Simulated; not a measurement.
BPt: convergence with scf exx energy threshold

Input of the first run (scf exx energy threshold 0.01); the others differ in this setting and in those tied to it:

input.yaml

```yaml
crystal:
  lattice:
    - [-1.61131955, 1.61131955, 2.25162652]
    - [1.61131955, -1.61131955, 2.25162652]
    - [1.61131955, 1.61131955, -2.25162652]
  atoms:
    - { symbol: B, position: [0.5, 0.5, 0.0] }
    - { symbol: Pt, position: [0.0, 0.0, 0.0] }
hamiltonian:
  xc: hse06
  pseudopotentials: { kind: paw, source: jth }
kpoints:
  mp_grid: { grid: [6, 6, 6] }
scf:
  occupations: { method: cold, width: 0.05 }
  exx: { energy_threshold: 0.01 }
output:
  forces: true
  stress: true
  eigenvalues: true
```

Potentials or basis: JTH PAW.

Command:

```console
$ dft run input.yaml --threads 2 --pin off --max-ram 5632MiB --backend cpu --events-out ev --progress --plain --runs-dir out
```

The cell was built by a generator and needn't be a form met in nature.

Hardware: 2 threads of Arm Neoverse V2, with other jobs on the host.

| scf exx energy threshold | energy less the tightest run, at zero smearing (meV/atom) | SCF cycles | CPU time (s) | peak memory (GiB) |
| --- | --- | --- | --- | --- |
| 0.01 | 0.00 | 20 | 32 | 1 |
| 0.001 | 0.00 | 20 | 32 | 1 |
| 0.0001 | 0.00 | 20 | 31 | 1 |
| 1e-05 | 0.00 | 20 | 29 | 1 |
| 1e-06 | 0.00 | 21 | 30 | 1 |
| 1e-07 | 0.00 | 22 | 30 | 1 |

Against the tightest run, the energy stays within 1 meV/atom from 0.01 on. The tightest run that finished is the yardstick and may itself not be fully converged.

Caveat, for the tightest run too: the k mesh is coarse (spacing up to 0.46 Å⁻¹), so the values aren't converged, least of all with exact exchange. The run has no spin-orbit coupling, so splittings on Pt are missing.
